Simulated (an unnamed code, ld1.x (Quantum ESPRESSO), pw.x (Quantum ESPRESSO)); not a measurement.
**From atom to crystal: TM potential for rubidium**

* Element: Rb (Z = 37)
* Generator: ld1.x (Quantum ESPRESSO) 7.5
* Type: norm-conserving Troullier–Martins (Kleinman–Bylander form)
* Functional: PBE
* Relativity: scalar-relativistic
* Frozen core: [Kr]
* Valence charge: 1
* Reference configuration: 4d0 5s0.5 5p0.5
* Partial waves: 5p (bound): rc 4.20 bohr; 4d (bound, empty): rc 4.20 bohr; 5s (bound): rc 3.65 bohr
* Local potential: the s channel
* Core correction: none

Atomic tests: cutoffs needed: 6 Ry and 6 Ry (the cutoffs (Ry, on a coarse ladder) from which the occupation-weighted sum of valence levels, in a spherical-Bessel basis at the reference potential, stays within 10 and 1 mRy of its value at 400 Ry); ghost test: no extra level below or beside the all-electron valence levels (p, d, s, f tested) (spherical-Bessel basis up to 400 Ry, 20 bohr box); largest excitation error: +62 meV (all-electron minus pseudo) for 4d1 5s0 5p0, out of 5 test configurations.

Crystal test: sc Rb in pw.x 7.5, no spin, 8³ k-points, Fermi–Dirac smearing 0.01 Ry, cutoffs 35/140 Ry. The reference is all-electron LAPW (unnamed code) with the same functional, mesh and smearing; V0 and B0 come from Birch–Murnaghan fits to the pressures at five volumes. Errors are pseudo minus all-electron; Δ is the rms difference of the E(V) curves that follow from these fits, minima aligned, over ±6 % about the mean V0. Mesh and smearing are coarse, so the numbers serve the comparison and aren't converged zero-temperature values; the lattice is a test structure that the element need not adopt.

All-electron: a0 = 4.633 Å (V0 = 99.45 Å³/atom), B0 = 2.1 GPa.

**Question.** How far does the potential miss the all-electron equation of state?

**Answer.** mean pressure error (GPa): -0.06; a0 (Å): 4.587; a0 error (%): -1.00; B0 error (%): -8.7; Δ (meV/atom): 1.3. This is a poor potential for the solid.

```
V (Å³/atom)  P all-electron (GPa)  P pseudo (GPa)
     94.525                  0.12            0.04
     97.013                  0.05           -0.01
     99.500                 -0.00           -0.06
    101.987                 -0.05           -0.10
    104.475                 -0.09           -0.13
```

**Question.** At the middle volume, how do free energy and pressure move when the wave cutoff is lowered (ecutrho kept at four times it)?

**Answer.**

| cutoff (Ry) | shift of F (meV/atom) | shift of P (GPa) |
| --- | --- | --- |
| 16 | +0.1 | +0.00 |
| 21 | +0.0 | +0.00 |
| 28 | +0.0 | +0.00 |

The run at the middle volume (35 k-points, 5 iterations) took about 6.6 s on one core of a shared host (Neoverse-V1, 32 threads, 247 GiB, load 21).
